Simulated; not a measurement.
## Competing defect configurations in zincblende GaAs, charge +1

Calculated with an electronic-structure code (density functional theory, PAW, plane waves); no spin–orbit coupling unless a column names it. Supercell Ga31BAs31, charge +1, a = 11.320 Å, b = 11.320 Å, c = 11.320 Å, α = 90.00°, β = 90.00°, γ = 90.00°, the single k point (¼, ¼, ¼) without its symmetry partners. All starts hold the same atoms, so total energies compare directly. Each was relaxed with PBEsol in a fixed cell.

Starts (places in fractions of the cell):
- start 1: B started on a Ga site and an As vacancy, 4.69 Å apart on the ideal sites at (0.500, 0.500, 0.500; 0.125, 0.625, 0.625)
- start 2: B started on a Ga site and an As vacancy, 6.17 Å apart on the ideal sites at (0.500, 0.500, 0.500; 0.125, 0.125, 0.625)
- start 3: B started on a Ga site and an As vacancy, 7.35 Å apart on the ideal sites at (0.500, 0.500, 0.500; 0.125, 0.125, 0.125)
- start 4: B started on a Ga site and an As vacancy, 2.45 Å apart on the ideal sites at (0.500, 0.500, 0.500; 0.625, 0.625, 0.625)

Task: Which start is likely to end lowest, and by about how much?

Result: PBEsol: start 1, by 0.12 eV over the next.

| start | PBEsol energy above the lowest (eV) | moment (μB; PBEsol) | nearest atoms at the end (Å) |
| --- | --- | --- | --- |
| start 1 | 0.00 | 0 (no spin) | As 2.14, As 2.14, As 2.15, As 2.18 |
| start 2 | 0.12 | 0 (no spin) | As 2.15, As 2.16, As 2.16, As 2.16 |
| start 3 | 0.18 | 0 (no spin) | As 2.15, As 2.16, As 2.16, As 2.17 |
| start 4 | 0.13 | 0 (no spin) | As 2.06, As 2.06, As 2.06, Ga 3.50 |

By PBEsol the Boltzmann weight of the second against the lowest is about 0.3 at 1000 K, before site counts and vibrations. By PBEsol, against the pair started farthest apart (start 3), the nearest (start 4) lies 0.05 eV lower, and the lowest (start 1) binds by 0.18 eV; the far pair isn't yet free of its partner and images. Two or more spare electrons ran without spin, so states with unpaired spins weren't tried; where they sit decides much of these differences.

Nearest atoms count from the first placed atom, else from the first vacant site. Each end is a point of small forces, not tested as a minimum, and a lower structure may exist that no start reached.

Timing: 4 timed runs behind this (PBEsol relaxation; inputs of 63 atoms) needed 6 to 10 s of wall time each, on one NVIDIA GB200 GPU, with 8 threads of Arm Neoverse V2. Launch command: `dft run in.yaml --threads 8 --pin off --max-ram 118750MiB --runs-dir r --events-out ev --progress --plain --backend cuda --devices 0, --max-vram 170GiB`. The hosts were shared with other jobs. The program was a development build.
